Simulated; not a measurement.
Method: DFT PBE, scalar-relativistic, plane waves, PAW. The screen uses 420 eV, coarse Γ-centred meshes (up to 0.6 Å⁻¹ on the start cell), Gaussian smearing of 0.15 eV, tolerances of 0.08 eV/Å and 0.8 GPa and 16 steps at most, with the symmetry of each start kept. No spin polarisation. Energies are free energies per atom, good to about 0.1 eV/atom between metallic cells, end volumes are rough, and groups of ends are read at 0.1 Å.

Two unrelaxed guesses for ZnSn₂N₂:

A.

```yaml
crystal:
  lattice:
    - [-2.59295, 2.59295, 4.02666]
    - [2.59295, -2.59295, 4.02666]
    - [2.59295, 2.59295, -4.02666]
  atoms:
    - { symbol: Zn, position: [0.75000, 0.25000, 0.50000] }
    - { symbol: Sn, position: [0.00000, 0.00000, 0.00000] }
    - { symbol: Sn, position: [0.25000, 0.75000, 0.50000] }
    - { symbol: N, position: [0.97941, 0.47941, 0.50000] }
    - { symbol: N, position: [0.52059, 0.02059, 0.50000] }
```

B.

```yaml
crystal:
  lattice:
    - [3.81473, 0.00000, 0.00000]
    - [-1.90737, 3.30365, 0.00000]
    - [0.00000, 0.00000, 15.71953]
  atoms:
    - { symbol: Zn, position: [0.66667, 0.33333, 0.75000] }
    - { symbol: Zn, position: [0.33333, 0.66667, 0.25000] }
    - { symbol: Sn, position: [0.00000, 0.00000, 0.60508] }
    - { symbol: Sn, position: [0.00000, 0.00000, 0.39492] }
    - { symbol: Sn, position: [0.00000, 0.00000, 0.10508] }
    - { symbol: Sn, position: [0.00000, 0.00000, 0.89492] }
    - { symbol: N, position: [0.66667, 0.33333, 0.00601] }
    - { symbol: N, position: [0.33333, 0.66667, 0.99399] }
    - { symbol: N, position: [0.33333, 0.66667, 0.50601] }
    - { symbol: N, position: [0.66667, 0.33333, 0.49399] }
```

Question: Which is lower as given, and which after relaxing?

Answer: As given, A is lower by 0.38 eV/atom. Relaxed, B is lower by 0.21 eV/atom, so the order turns round. A goes from I-4m2 at 21.7 Å³/atom to I-4m2 at 17.6 Å³/atom and gains 0.19 eV/atom. B goes from P6_3/mmc at 19.8 Å³/atom to P6_3/mmc at 18.4 Å³/atom and gains 0.77 eV/atom. The closest pair in A goes from Zn–N at 1.85 Å to Zn–N at 1.89 Å. The closest pair in B goes from N–N at 2.21 Å to Sn–N at 2.10 Å. At the end: counting N atoms around Sn and Zn (those within 1.25 times the shortest such distance or 1.15 times the sum of covalent radii, 1.27 where that leaves under three; the shortest distance is added where it exceeds 1.18 times the sum of covalent radii; a slash parts the counts of unlike sites), A has Zn 2, Sn 2 from 2.7 Å/4 and B has Zn 6 from 3.9 Å, Sn 3. The lowest end among all the guesses of this search lies 0.27 eV/atom under the better of the two.

No dispersion correction is applied, so the spacing and binding between layers, chains or molecules are poorly described (P6_3/mmc), and this can change margins and order among such cells.

Timing: of two of the runs behind this (PBE cell relaxation; inputs of 5 to 10 atoms), the shorter needed 14 s of wall time and the longer 32 s, on one thread of Intel Xeon 6975P-C (Granite Rapids). Launch command: `dft run input.yaml --threads 1 --pin off --max-ram 2560MiB --backend cpu --events-out ev --progress --plain --runs-dir out`. The hosts were shared, and the program was a development build.
